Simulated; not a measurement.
The calculation used DFT PBE, scalar-relativistic, plane waves, PAW. All cells share a 420 eV cutoff and Γ-centred k meshes spaced about 0.3 Å⁻¹ or finer (0.25 for metals, 2π included). No spin polarisation in the final relaxations.

Temperature and zero-point effects are left out. All come from trial cells, and lower structures may exist.

**Question.** Order these relaxed structures of PC2 by energy, lowest first, with the energy over the lowest of them.
1.

```
P C
1.0
    -1.24119    3.49989    5.95654
     1.24119   -3.49989    5.95654
     1.24119    3.49989   -5.95654
P C
2 4
Cartesian
  0.0000 0.0000 1.6992
  0.0000 0.0000 10.2138
  0.0000 1.4675 9.1106
  1.2412 2.0324 -3.1541
  1.2412 2.0324 3.1541
  0.0000 1.4675 2.8025
```

2.

```
P C
1.0
     1.38795    0.80134   10.28741
    -1.38795    0.80134   10.28741
     0.00000   -1.60267   10.28741
P C
2 4
Direct
  0.08662 0.08662 0.08662
  0.91338 0.91338 0.91338
  0.65825 0.65825 0.65825
  0.60882 0.60882 0.60882
  0.34175 0.34175 0.34175
  0.39118 0.39118 0.39118
```

3.

```
P C
1.0
     2.31950   -4.08250    0.00000
     2.31950    4.08250    0.00000
    -1.44468    0.00000    4.01091
P C
2 4
Direct
  0.76842 0.76842 0.81204
  0.23158 0.23158 0.18796
  0.46413 0.83140 0.97875
  0.53587 0.16860 0.02125
  0.16860 0.53587 0.02125
  0.83140 0.46413 0.97875
```

**Answer.** 1 (0 meV/atom), 3 (68 meV/atom), 2 (79 meV/atom). Forms: 1 Immm; 3 C2/m; 2 R-3m. Counting C atoms around P (those within 1.25 times the shortest such distance or 1.15 times the sum of covalent radii, 1.27 where that leaves under three): cell 1 has P 2; cell 3 has P 2; cell 2 has P 3. Cell 1 holds C–C chains (shortest 1.41 Å); cell 3 holds P–P pairs (shortest 2.20 Å) and C–C chains (shortest 1.41 Å); cell 2 holds C–C nets (shortest 1.53 Å). Even the lowest lies +0.37 eV/atom against the elements.

For metals, differences of a few meV/atom aren't resolved. Weakly bound directions are ill-defined at this level, which has no dispersion term (Immm, C2/m, R-3m), and this can change margins and order among such cells. With atoms moved at random, C2/m and R-3m came back. Without a clear test, and held by symmetry: Immm. Some types were kept out of the candidates beforehand, so the set may lack a known form.

Run times: 6 of the runs behind this (PBE cell relaxation; inputs of 6 atoms) needed 18 s to 3.7 min of wall time each (median 66 s), on one thread of Intel Xeon Platinum 8488C (Sapphire Rapids). Launch command: `dft run input.yaml --threads 1 --pin off --max-ram 2560MiB --backend cpu --events-out ev --progress --plain --runs-dir out`. The hosts were shared, so the times are rough. The program was a development build.
